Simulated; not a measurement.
**Slab of hcp Zr (10-10), 4 layers**

The slab is cut from the hcp crystal, the stable phase, as relaxed on PAW files (23.50 Å³/atom), with 16 Å of vacuum and a dipole correction:

```xyz
4
Lattice="3.2448 0.0000 0.0000 0.0000 5.1549 0.0000 0.0000 0.0000 19.7468" Properties=species:S:1:pos:R:3 pbc="T T T"
Zr    0.0000    3.8662    8.0000
Zr    1.6224    1.2887    8.9367
Zr    1.6224    3.8662   10.8101
Zr    0.0000    1.2887   11.7468
```

All numbers are r²SCAN results (scalar-relativistic) from the program, with a Γ-centred 11×7×1 k mesh, Fermi–Dirac smearing of 0.08 eV, no spin polarisation. Methods: LAPW: all electrons, basis error target 1 meV/atom; PAW: frozen-core files, cutoff 500 eV.

The bulk energy comes from a cell in the slab's orientation on a 11×7×7 mesh. The surface energy is (E(slab) − N·E(bulk))/2A at zero smearing, the mean of both faces; thin slabs carry quantum-size effects.

The PAW files were made under PBE.

As cut, the LAPW slab lies 3.921 eV above 4 atoms of bulk. What surface energy is that?

Over two faces of 16.73 Å² it is 117.2 meV/Å², and times 16.02 J/m² per eV/Å² that gives γ = 1.878 J/m².

```csv
method,γ as cut (J/m²),γ relaxed (J/m²),Φ as cut (eV),Φ relaxed (eV)
LAPW,1.878,1.823,3.67,3.94
PAW,1.879,1.824,3.67,3.94
```

How do the spacings between the planes relax?

From the bottom face up: d12 -23.5 % of 0.937 Å, d23 +1.0 % of 1.873 Å, d34 -23.5 % of 0.937 Å.

What changes if the images along the normal are cut off in place of the dipole correction?

LAPW then gives: no gap, work function 3.94 eV; PAW: no gap, work function 3.94 eV.

What changes if relativity is switched off, at the same positions?

LAPW then gives: no gap, work function 3.86 eV.

A 3d core hole is made on one atom of each kind in every 1×1 cell (PAW hole dataset, neutral cell, valence without spin). What does it cost by layer?

layer 1 180.34 eV, layer 2 180.09 eV. Shifts between layers mean more than the absolute values, and a whole layer of holes screens otherwise than one hole.

In the relaxed 1×1 cell, replace the outer, then the middle Zr by Nb, which changes a whole layer. What shift does this Z+1 picture give?

E(outer) − E(middle) = +0.33 eV by LAPW and +0.33 eV by PAW; a positive value puts the surface line at higher binding energy.

Run times: 14 timed runs behind this (inputs of 4 atoms) took 20 s to 3.9 min of wall time each (median 98 s), on one thread of Intel Xeon Platinum 8488C (Sapphire Rapids). Launch command: `dft run input.yaml --threads 1 --pin off --max-ram 3584MiB --backend cpu --events-out ev --progress --plain --runs-dir out`. The hosts were shared, and the program was a development build.
